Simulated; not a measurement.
# AlRu (P4/mmm): notebook

Aim: see how the results for AlRu move with the level of theory and the settings. Levels: r2SCANh, r2SCAN50, HF. Tasks: single point, relaxation of cell and atoms.

Everything below comes from runs of the program. Logs are shortened: lines on timing, memory, paths and dates and some standing lists are left out, and cuts for length are marked.

### 1 Starting point

The structure is tetragonal, space group P4/mmm (No. 123). Conventional cell: a = 2.851 Å, b = 2.851 Å, c = 3.866 Å, α = 90.00°, β = 90.00°, γ = 90.00°. Al (site symmetry 4/mmm) has 8 Ru at 2.79 Å and 4 Al at 2.85 Å as nearest neighbours. Ru (site symmetry 4/mmm) has 8 Al at 2.79 Å and 4 Ru at 2.85 Å as nearest neighbours.

The cell was built by a generator and needn't be a form met in nature.

### 2 Single point, r2SCANh

input reads:

```
crystal:
  lattice:
    - [2.85071093, 0.0, 0.0]
    - [0.0, 2.85071093, 0.0]
    - [0.0, 0.0, 3.86602858]
  atoms:
    - { symbol: Al, position: [0.5, 0.5, 0.5] }
    - { symbol: Ru, position: [0.0, 0.0, 0.0] }
hamiltonian:
  xc: r2scanh
  pseudopotentials: { kind: paw }
kpoints:
  mp_grid: { grid: [5, 5, 4] }
scf:
  occupations: { method: fermi_dirac, width: 0.05 }
output:
  forces: true
  stress: true
  eigenvalues: true
```

Potentials or basis: built-in PAW.

Log:

```text
Warning: output.stress: scf.convergence.dr2_threshold = 1e-7 eV (the SCF's general default) is looser than the 2e-10 eV advised for a printed stress (1e-10 eV for each atom of the cell: 2). What an SCF threshold leaves in a stress goes as its square root, and in the free energy as the threshold itself, and one threshold admits the most on a small cell: of the crystals measured, under no hybrid functional and no lock of the moments, on runs that ended without the residual-converged pass, on stresses that held no estimate of that error, the worst erred by over 100 MPa in a component at 1e-7 eV an atom and by under 5 at 1e-10. Set scf.convergence.dr2_threshold to 2e-10 eV or tighter. The threshold is an SCF's pass mark: one that does not reach it within its budget of iterations ends unconverged, or closes short of it on a stop that the run arms, and scf.convergence.dr2_threshold's page says what that costs each kind of run
Warning: output.stress: scf.exx.energy_threshold = 1e-6 eV is looser than the 2e-8 eV advised for a stress under a hybrid functional (1e-8 eV for each atom of the cell: 2). Every SCF of the exchange loop can meet its threshold on dr2 while the loop round them stops early: no threshold on dr2 bounds what that leaves in the stress. Set scf.exx.energy_threshold to 2e-8 eV or tighter. The threshold is the loop's pass mark: a loop that does not reach it within its budget of cycles ends unconverged, and scf.exx.energy_threshold's page has the law
GPUs: using 1 of 1 available (devices: 1).
Engine: dft, x86_64-unknown-linux-gnu
Pseudopotentials: kind: paw
Pseudopotential: Al, paw, valence charge 3, recommended cutoff 500 eV (meta_gga), Al.paw
Pseudopotential: Ru, paw, valence charge 16, recommended cutoff 500 eV (meta_gga), Ru.paw
Functional definition: r2SCANh
  parameter a = 0.1
  parameter k0 = 0.174
  parameter k1 = 0.065
  parameter a1 = 4.9479
  exchange = (1 - a)*r2scan_x(k0 = k0, k1 = k1, a1 = a1) + a*exact_x
  correlation = r2scan_c
device memory: the entry about to start is reckoned to put 0.5 GiB on a device that reports 58.8 GiB free (of which the cap on the GPU budget leaves the run 18.0 GiB)
GPU FFT provider: cuFFT
GPU libraries: cuBLAS 13.8.2, cuFFT 12.4.0, cuSOLVER 12.3.4
Crystal: 2 atoms, lattice volume = 31.417 Å³
Basis set: ecut = 500 eV, 799 PW (Γ), exchange–correlation on 96×96×120 points (64 copies of the dense FFT grid, shifted against one another)
Bands: 14, of which v1, the nominal top of the filled ones, is band 10 counted from 1 (9 counted from 0)
Symmetry: 16 space group operations
Space group: P4/mmm (ITA 123), of the structure as read, at distance tolerance 3.2e-5 Å
k-points: 18 of 100
Non-local potential: Al, projectors of the file, l = 0: 2, l = 1: 2, l = 2: 1
Non-local potential: Ru, projectors of the file, l = 0: 3, l = 1: 2, l = 2: 2, l = 3: 1
PAW form: soft (Blöchl's): semilocal exchange-correlation on the pseudo side does not see the compensation charge
PAW frozen core: Al, regenerated for the run's functional, and the local potential with it (the file was generated under x = pbe(κ = 0.804, μ = 0.2195149727645171), c = pbe(β = 0.06672455060314922))
PAW frozen core: Ru, regenerated for the run's functional, and the local potential with it (the file was generated under x = pbe(κ = 0.804, μ = 0.2195149727645171), c = pbe(β = 0.06672455060314922))
PAW one-centre angular grid: Al, 302 points (default); XC on 160 Gauss nodes
PAW one-centre angular grid: Ru, 590 points (default); XC on 160 Gauss nodes
Initial density: superposition of atomic densities (neutral atoms: chi_scale 0, normalization atom), corrected by the library's trained network
Initial wavefunctions: pseudopotential atomic-orbital guess
GPU buffer pool allocated for 17280 grid points (all kernels)
GPU transforms: local potential and band sums: pruned to the plane-wave sphere, on 24×24×30
Functional: x = r2scan, c = r2scan; τ floored in thin density (d = 2e-4 eV/Å³), warm-up for x = 0.9 r2scan + 0.1 exact, c = r2scan; τ floored in thin density (d = 2e-4 eV/Å³)
SCF iter   1: F=—  HF=-6431.593488 eV  |F-HF|=—  |Δ(HF+E_count)|=         —  Δρ=1.10e-2  dr2=1.79e-2  dr2_τ=9.92e-3  ethr=1.77e-3  ⟨swp⟩=6.3  Hψ=1041  notcnv=0
preconditioner: auto → none  [metal: Δε(μ)=0.019 eV  Ē_g=8.072 eV  σ=0.050 eV  W_gap=0.09  n_scr=6 (ndim 8)  ℏωp=22.0 eV  f_vac=0.000  D(μ)=2.39/eV (n_scr^D=28)  sad-step TF]
SCF iter   2: F=—  HF=-6431.604189 eV  |F-HF|=—  |Δ(HF+E_count)|=   1.07e-2  Δρ=5.55e-3  dr2=5.50e-3  dr2_τ=1.01e-4  ethr=9.43e-5  ⟨swp⟩=4.1  Hψ=600  notcnv=0
iter 3 solved again at ethr=1.39e-6 eV; its pass at ethr=2.90e-5 eV (dr2=2.63e-4 eV) is discarded
SCF iter   3: F=—  HF=-6431.603007 eV  |F-HF|=—  |Δ(HF+E_count)|=   1.18e-3  Δρ=8.22e-4  dr2=3.00e-4  dr2_τ=1.80e-5  ethr=1.39e-6  ⟨swp⟩=3.2  Hψ=980  notcnv=0
SCF iter   4: F=—  HF=-6431.603171 eV  |F-HF|=—  |Δ(HF+E_count)|=   1.64e-4  Δρ=1.35e-3  dr2=9.54e-4  dr2_τ=6.23e-5  ethr=1.39e-6  ⟨swp⟩=3.7  Hψ=575  notcnv=0  recentre
SCF iter   5: F=—  HF=-6431.602984 eV  |F-HF|=—  |Δ(HF+E_count)|=   1.87e-4  Δρ=2.16e-4  dr2=1.07e-5  dr2_τ=1.05e-6  ethr=1.39e-6  ⟨swp⟩=3.2  Hψ=526  notcnv=0
SCF iter   6: F=—  HF=-6431.602986 eV  |F-HF|=—  |Δ(HF+E_count)|=   2.91e-6  Δρ=3.90e-5  dr2=2.38e-7  dr2_τ=3.42e-8  ethr=5.62e-8  ⟨swp⟩=3.1  Hψ=485  notcnv=0
SCF iter   7: F=—  HF=-6431.602987 eV  |F-HF|=—  |Δ(HF+E_count)|=   2.37e-7  Δρ=7.83e-6  dr2=1.17e-8  dr2_τ=9.41e-10  ethr=1.25e-9  ⟨swp⟩=3.3  Hψ=531  notcnv=0
SCF iter   8: F=-6431.602987 eV  HF=-6431.602987 eV  |F-HF|=7.09e-11  |Δ(HF+E_count)|=   1.73e-8  Δρ=1.42e-6  dr2=3.61e-10  dr2_τ=1.95e-11  ethr=6.14e-11  ⟨swp⟩=3.6  Hψ=573  notcnv=0
SCF 1 converged in 8 iterations: F = -6431.602987 eV  dr2 = 3.61e-10
device memory: the entry about to start is reckoned to put 1.1 GiB on a device that reports 58.8 GiB free (of which the cap on the GPU budget leaves the run 18.0 GiB)
GPU FFT provider: cuFFT
GPU libraries: cuBLAS 13.8.2, cuFFT 12.4.0, cuSOLVER 12.3.4
Initial density: handed on by an earlier stage of this run
Initial wavefunctions: those handed on with the density
GPU buffer pool allocated for 17280 grid points (all kernels)
GPU transforms: local potential and band sums: pruned to the plane-wave sphere, on 24×24×30
Functional: x = 0.9 r2scan + 0.1 exact, c = r2scan; τ floored in thin density (d = 2e-4 eV/Å³)
Exchange kernel: α = 0.1000, full range, Wigner–Seitz truncation, v(0) = 7346.4120 eV·Å³, q-mesh 5×5×4, nearest image of the exchange supercell L = 14.25 Å, pair-density grid 15×15×18, without the augmentation charges, whose exchange is taken in its separable form by FFT convolution over the k-point mesh (sized by the pseudopotential files, 24×24×30 at the most), smooth part of the exact exchange by density-matrix convolution in up to 1.46 GiB of GPU memory as planned if the GPU has room (build and FFT work areas not counted)
Frozen-core exchange: fock
iter 1 solved again at ethr=7.39e-6 eV; its pass at ethr=1.00e-1 eV (dr2=1.40e-3 eV) is discarded
SCF iter   1: F=—  HF=-6430.804795 eV  |F-HF|=—  |Δ(HF+E_count)|=         —  Δρ=2.32e-3  dr2=1.75e-3  dr2_τ=5.10e-5  ethr=7.39e-6  ⟨swp⟩=4.1  Hψ=1209  notcnv=0
preconditioner: auto → none  [metal: Δε(μ)=0.113 eV  Ē_g=8.692 eV  σ=0.050 eV  W_gap=0.44  n_scr=6 (ndim 8)  ℏωp=22.0 eV  f_vac=0.000  D(μ)=1.23/eV (n_scr^D=6)]
SCF iter   2: F=—  HF=-6430.804289 eV  |F-HF|=—  |Δ(HF+E_count)|=   5.06e-4  Δρ=9.40e-4  dr2=5.51e-4  dr2_τ=2.49e-5  ethr=6.96e-6  ⟨swp⟩=2.4  Hψ=439  notcnv=0
SCF iter   3: F=—  HF=-6430.804301 eV  |F-HF|=—  |Δ(HF+E_count)|=   1.14e-5  Δρ=5.24e-4  dr2=5.49e-4  dr2_τ=1.17e-5  ethr=6.93e-7  ⟨swp⟩=3.5  Hψ=604  notcnv=0
SCF iter   4: F=—  HF=-6430.804276 eV  |F-HF|=—  |Δ(HF+E_count)|=   2.49e-5  Δρ=1.83e-4  dr2=4.27e-4  dr2_τ=4.23e-7  ethr=6.38e-7  ⟨swp⟩=3.0  Hψ=467  notcnv=0
SCF iter   5: F=—  HF=-6430.805827 eV  |F-HF|=—  |Δ(HF+E_count)|=   1.55e-3  Δρ=4.61e-4  dr2=4.15e-5  dr2_τ=1.81e-6  ethr=1.95e-8  ⟨swp⟩=4.0  Hψ=819  notcnv=0
SCF iter   6: F=—  HF=-6430.805825 eV  |F-HF|=—  |Δ(HF+E_count)|=   1.85e-6  Δρ=1.49e-4  dr2=2.05e-5  dr2_τ=1.12e-7  ethr=1.95e-8  ⟨swp⟩=3.4  Hψ=534  notcnv=0
SCF iter   7: F=—  HF=-6430.805932 eV  |F-HF|=—  |Δ(HF+E_count)|=   1.07e-4  Δρ=1.42e-4  dr2=2.26e-6  dr2_τ=1.86e-7  ethr=7.71e-9  ⟨swp⟩=3.4  Hψ=583  notcnv=0
SCF iter   8: F=-6430.805932 eV  HF=-6430.805932 eV  |F-HF|=3.98e-10  |Δ(HF+E_count)|=   9.69e-9  Δρ=7.13e-6  dr2=6.70e-7  dr2_τ=8.43e-10  ethr=7.71e-9  ⟨swp⟩=2.2  Hψ=433  notcnv=0
SCF 2 stopped early in 8 iterations: F = -6430.805932 eV  dr2 = 6.70e-7
hybrid outer 1: dexx = +2.083e-3 eV, tail = 1.66e-6 eV
GPU FFT provider: cuFFT
GPU libraries: cuBLAS 13.8.2, cuFFT 12.4.0, cuSOLVER 12.3.4
GPU buffer pool allocated for 17280 grid points (all kernels)
GPU transforms: local potential and band sums: pruned to the plane-wave sphere, on 24×24×30
Exchange kernel: α = 0.1000, full range, Wigner–Seitz truncation, v(0) = 7346.4120 eV·Å³, q-mesh 5×5×4, nearest image of the exchange supercell L = 14.25 Å, pair-density grid 15×15×18, without the augmentation charges, whose exchange is taken in its separable form by FFT convolution over the k-point mesh (sized by the pseudopotential files, 24×24×30 at the most), smooth part of the exact exchange by density-matrix convolution in up to 1.46 GiB of GPU memory as planned if the GPU has room (build and FFT work areas not counted)
Frozen-core exchange: fock
SCF iter   1: F=—  HF=-6430.805900 eV  |F-HF|=—  |Δ(HF+E_count)|=         —  Δρ=3.00e-5  dr2=1.59e-6  dr2_τ=2.80e-8  ethr=4.38e-8  ⟨swp⟩=4.0  Hψ=601  notcnv=0
preconditioner: auto → none  [insulator: Δε(μ)=0.193 eV  Ē_g=8.688 eV  σ=0.050 eV  W_gap=0.55  n_scr=6 (ndim 8)  ℏωp=22.0 eV  f_vac=0.000  D(μ)=0.99/eV (n_scr^D=6)]
SCF iter   2: F=—  HF=-6430.805900 eV  |F-HF|=—  |Δ(HF+E_count)|=   5.99e-8  Δρ=6.98e-6  dr2=1.25e-6  dr2_τ=6.46e-10  ethr=1.87e-9  ⟨swp⟩=2.7  Hψ=453  notcnv=0
SCF iter   3: F=—  HF=-6430.805946 eV  |F-HF|=—  |Δ(HF+E_count)|=   4.66e-5  Δρ=1.61e-5  dr2=1.04e-7  dr2_τ=6.06e-9  ethr=2.02e-11  ⟨swp⟩=4.4  Hψ=832  notcnv=0
SCF iter   4: F=-6430.805946 eV  HF=-6430.805946 eV  |F-HF|=1.24e-10  |Δ(HF+E_count)|=   1.91e-8  Δρ=2.10e-6  dr2=7.07e-9  dr2_τ=1.45e-10  ethr=2.02e-11  ⟨swp⟩=4.0  Hψ=684  notcnv=0
SCF 3 converged in 4 iterations: F = -6430.805946 eV  dr2 = 7.07e-9
  Residual-converged pass: ⟨swp⟩=2.3  Hψ=424  notcnv=0  max |occ|·‖R‖ = 2.4e-6 eV (tolerance 2.4e-6 eV)  dr2=7.07e-9  dr2_τ=1.43e-10  dr2_onsite=2.78e-11  max |Δocc| = 1.9e-13
hybrid outer 2: dexx = +1.001e-7 eV, tail = 1.46e-8 eV, Δε = 4.41e-3 eV (about 4.64e-4 eV left of the loop's levels)
hybrid SCF converged: 2 outer / 12 inner (+8 warm-up), last move |dexx| = 1.00e-7 eV, tail = 1.46e-8 eV
Stability not checked: this state was not tested for a lower state beside it, because the functional holds exact exchange (a hybrid, or Hartree-Fock), whose exchange loop this test does not read (fock_operator; see scf.lower_state_search)
Free energy (F): -6430.805946 eV
Frozen-core exchange: fock
Harris-Foulkes:  -6430.805946 eV  (|F-HF|=1.24e-10)
Internal energy: -6430.797675 eV  (E = F + TS)
E sigma→0 (E₀):  -6430.801810 eV
Entropy (-TS):   -0.008271 eV (-4.136 meV/atom)
Fermi energy:    13.323092 eV
--- Per-component energies (eV) ---
  E_band       = -199.747619
  E_kinetic    = 535.795895
  E_local      = -2021.285115  (includes V_loc(G=0)·N_el)
  E_nonlocal   = 352.745948
  E_hartree    = 728.519359
  E_xc         = -199.907403
  E_vxc        = -268.445524  (∫ρ·V_xc dr)
  E_exx        = -26.226659  (= α·E_x^exact, valence–valence)
  E_paw        = -3944.928719  (= ΣΔE_a)
  E_vpaw       = -220.932706  (= ΣTr[D̂ρ^β])
  E_aug_tail   = 0.000087  (compensation charges beyond the density's cutoff)
  E_vtau       = 17.787869  (kinetic-family band-sum trace: ∫τ·v_τ [+ j·A + Jᵃ·Aᵃ] dr)
  E_ewald      = -1854.979687
  E_core_change = -0.531382  (= ΣΔE_core)
  E_smearing   = -0.008271  (= −TS)
  E_closure    = -0.000000  (closes the sum)
  Σ components = -6430.805946   (vs F -6430.805946, Δ=-9.09e-13)
--- Forces (eV/Å), atoms counted from 1 ---
  atom   1  Al    -0.00000000     0.00000000     0.00000000
  atom   2  Ru     0.00000000    -0.00000000    -0.00000000
  max |Σ_I F_I| component: 1.75e-29 eV/Å
--- Stress (GPa, compression-positive) ---
      -18.896785      -0.000000      -0.000000
       -0.000000     -18.896785      -0.000000
       -0.000000      -0.000000     -30.461648
  P = ⅓ Tr σ = -22.7517 GPa (-227.517 kbar)
--- Band table (eV; the first three rows and the last of 18) ---
  k-point 0: bands = ["-62.4343", "-31.1288", "-31.0543", "-31.0543", "3.1002", "9.3493", "9.5411", "12.9855", "12.9855", "14.0729", "14.5199", "20.9651", "22.4058", "22.4058"]
  k-point 1: bands = ["-62.4342", "-31.1351", "-31.0539", "-31.0539", "3.8522", "8.6150", "9.6268", "12.6051", "12.7601", "12.7601", "14.5317", "22.7517", "23.2395", "23.5426"]
  k-point 2: bands = ["-62.4340", "-31.1408", "-31.0532", "-31.0532", "5.3383", "6.8540", "9.7161", "12.0345", "12.5470", "12.5470", "14.5436", "21.9816", "24.5818", "25.9147"]
  k-point 17: bands = ["-62.3746", "-31.3453", "-31.3429", "-31.0723", "8.3792", "8.7423", "9.2205", "13.5237", "14.4479", "15.4747", "16.0948", "16.9104", "19.2976", "19.6853"]
```

Run time: 7.7 s. Hardware: 1 × NVIDIA H100 80GB HBM3 with 2 threads of AMD EPYC 7R13 (Zen 3), shared host; peak memory 1.8 GiB.

What came out:

```
Free energy            : -6430.8059 eV
Pressure               : -22.8 GPa
Band gap on the k mesh : none (metal or under the smearing width)
```

Levels at points of the mesh, in eV from the Fermi level:
```csv
k point,band 6,band 7,band 8,band 9,band 10,band 11,band 12,band 13,band 14
"(0.00, 0.00, 0.00)",-3.97,-3.78,-0.34,-0.34,0.75,1.20,7.64,9.08,9.08
"(0.00, 0.00, -0.50)",-6.47,-3.61,-1.29,-0.78,-0.78,1.22,8.66,11.26,12.59
```

Caveat: the k mesh is coarse (spacing up to 0.44 Å⁻¹), so the values aren't converged, least of all with exact exchange; so large a pressure means that the cell lies far from this level's equilibrium, or that cutoff or potentials fall short; the PAW data sets come from PBE, with cores solved anew for the run's functional, which leaves a small shift of forces and pressure; the thresholds are loose for stress.

(Continued in part 2 of 2.)
